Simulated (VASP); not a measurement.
Runs of VASP 6.6.1 on WC. All rows change the cell; the cell of one of them follows. The structure is cubic, space group Fd-3m (No. 227). Conventional cell: a = 6.352 Å, b = 6.352 Å, c = 6.352 Å, α = 90.00°, β = 90.00°, γ = 90.00°. Around W (site symmetry -43m) lie 4 W at 2.75 Å and 4 C at 2.75 Å. C (site symmetry -43m) is surrounded by 4 W at 2.75 Å and 4 C at 2.75 Å. The cell was built by a generator and needn't be a form met in nature.

| task | cell | k mesh | cutoff (eV) | gap on the mesh (eV) | pressure (GPa) | relaxed volume (Å³/atom) |
| --- | --- | --- | --- | --- | --- | --- |
| relaxation of cell and atoms | relaxed from: species swapped into the LiIn type (Fd-3m, No. 227) | 6 × 6 × 6 | 600 | none | 0.0 | 12.08 |
| single point | species swapped into the LiIn type (Fd-3m, No. 227) | 14 × 14 × 14 | 520 | none | 1.0 | - |
| relaxation of cell and atoms | relaxed from: species swapped into the LiIn type (Fd-3m, No. 227) | 14 × 14 × 14 | 600 | none | 0.0 | (a) |
| single point | species swapped into the LiIn type (Fd-3m, No. 227) | 6 × 6 × 6 | 520 | none | -37.1 | - |

Alike in all rows: level PBE; potentials or basis VASP PAW PBE potentials, release 64 (W_sv, C); no spin polarisation; smearing gaussian 0.1 eV.

Task: Fill in the values left out.

Result: (a) 12.07.

Caveats: the volume moved by over 15 % at a fixed basis, so the end points are rough (some runs); the pressure on the cell as given is tens of GPa (some runs).

A k mesh can miss the band edges, and the runs leave out spin-orbit coupling on W.

A gap of «none» marks a metal or a gap under the smearing width.

Wall time of the runs with 4 atoms in the input: PBE single point (2 runs), 46 s to 2.6 min each; PBE cell relaxation (2 runs), 2 to 5.1 min each. They ran on one MPI rank of Intel Xeon Platinum 8375C (Ice Lake). Launch command: `mpirun -np 1 vasp_std > vasp.out`. The times give a sense of scale, and aren't a controlled comparison. The hosts were shared with other jobs.
